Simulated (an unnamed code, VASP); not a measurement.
**Pd in VASP and in the unnamed code**

```
CELL_PARAMETERS angstrom
0.00000 2.63216 2.63216
2.63216 0.00000 2.63216
2.63216 2.63216 0.00000
ATOMIC_POSITIONS crystal
Pd 0.87500 0.87500 0.87500
Pd 0.12500 0.12500 0.12500
```

Alike in both runs: task relaxation of cell and atoms; functional PBEsol; k mesh 12 × 12 × 12; occupations fermi-dirac, width 0.05 eV; no spin polarisation.

```csv
,VASP,unnamed code
version,VASP 6.6.1,unnamed code
potentials or method,"VASP PAW PBE potentials, release 64 (Pd)","PAW with the unnamed code's default frozen-core files, scalar-relativistic"
plane-wave cutoff (eV),600,420
valence electrons in the cell,20,36
```

|  | VASP | unnamed code | unnamed code less VASP |
| --- | --- | --- | --- |
| relaxed volume (Å³/atom) | 22.84 | 22.97 | +0.134 |
| relaxed cell length with the largest relative difference (Å) | 4.012 | 4.020 | +0.0079 |
| energy change over the relaxation (meV/atom) | -385 | -415 | -29.8 |

The two sets of potentials don't hold the same shells in valence.

Caveats: the volume moved by over 15 % (VASP); the PAW data sets were made with another functional, which shifts forces and pressure a little (VASP).

Run times:

|  | VASP | unnamed code |
| --- | --- | --- |
| wall time | not given | 31 s |
| run on | 1 core | 1 thread |
| processor | Intel Xeon 6975P-C | Arm Neoverse V1 |
| launch command | `mpirun -np 1 vasp_std > vasp.out` | `dft run input.yaml --threads 1 --pin off --max-ram 2048MiB --backend cpu --events-out ev --progress --plain --runs-dir out` |

Each time is that of a single run on a shared host, so it is rough. The unnamed code's time covers its whole relaxation, of 9 steps. The unnamed code was a development build.
